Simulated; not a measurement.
# SCF settings study, HCl

System: HCl, a small cell with a point defect and displaced atoms (not relaxed); the cell holds 8 atoms.

```
CELL_PARAMETERS angstrom
-2.69186 2.68920 5.38211
2.68686 -2.68888 5.37944
2.68949 2.68917 -0.00117
ATOMIC_POSITIONS crystal
H 0.96581 0.99771 0.05604
H 0.03975 0.46012 0.49327
H 0.46078 0.01448 0.46978
Cl 0.48018 0.52836 0.06749
H 0.24307 0.18231 0.95979
Cl 0.23720 0.68159 0.39987
Cl 0.78093 0.25809 0.48412
Cl 0.73896 0.78169 0.88466
```

Atoms are numbered from 1 in the order listed.

All numbers below come from DFT, PBE, PAW, plane waves, scalar-relativistic in a development build ahead of 0.2.0.

| Setting | Value |
| --- | --- |
| Plane-wave cutoff | 420 eV |
| k-point mesh | 3×3×5 (Γ-centred) |
| Occupations | Gaussian smearing, 0.02 eV |
| Valence electrons | 32 |
| Spin | off |

The starting density is a sum of atomic densities corrected by a trained network, so it is already close to self-consistency.

Gaps of semilocal functionals run low against measured ones.

Machine: 2 threads of Arm Neoverse N1, on a shared host.

One run per row. The search for lower states is off throughout, and rows that name a mixer don't switch to direct minimisation unless they say so. “A, then B” is a new run with the settings A changed by B. Counts include iterations that the program adds to test a close or to solve more bands, and some failed runs stop two short of their limit.

```tsv
settings	iteration limit	outcome	wall time (s)	result against the default run
default SCF settings	default	converged in 7 iterations	7.2	reference
Fermi–Dirac width 0.003 eV, no switch to direct minimisation	40	converged in 7 iterations	7.2	free energy unchanged, zero-width estimate unchanged
Broyden, β 1.0, history 8, no preconditioner	40	converged in 12 iterations	10	the same free energy
Fermi–Dirac width 0.001 eV, no switch to direct minimisation	40	converged in 7 iterations	7.3	free energy unchanged, zero-width estimate unchanged
Fermi–Dirac width 0.0005 eV, no switch to direct minimisation	40	converged in 7 iterations	7.3	free energy unchanged, zero-width estimate unchanged
MSR1 mixing, preconditioner Kerker	40	converged in 10 iterations	8.2	the same free energy
linear mixing, β 0.7, no preconditioner	40	cut off at the time limit after 36 iterations	220	diverges
density-residual threshold 1e-11 eV	default	converged in 10 iterations	9.2	the same free energy
Fermi–Dirac smearing, width 0.3 eV	40	converged in 8 iterations	8.9	free energy shifted by -56.0 meV/atom, zero-width estimate shifted by +11.9 meV/atom, forces change by up to 0.562 eV/Å, pressure -2.9 GPa against -3.6
one k-point (Gamma), no switch to direct minimisation	40	converged in 8 iterations	1	free energy shifted by +90.4 meV/atom, forces change by up to 2.627 eV/Å, pressure -1.2 GPa against -3.6
```

With the default settings (MSR1 mixing, preconditioner Resta) the run converges, with a gap of 0.30 eV on the k-mesh. At the default threshold and band count the same state takes 7 iterations at best (“default SCF settings”) and 12 at worst (“Broyden, β 1.0, history 8, no preconditioner”). 1 of 10 runs gave no result.
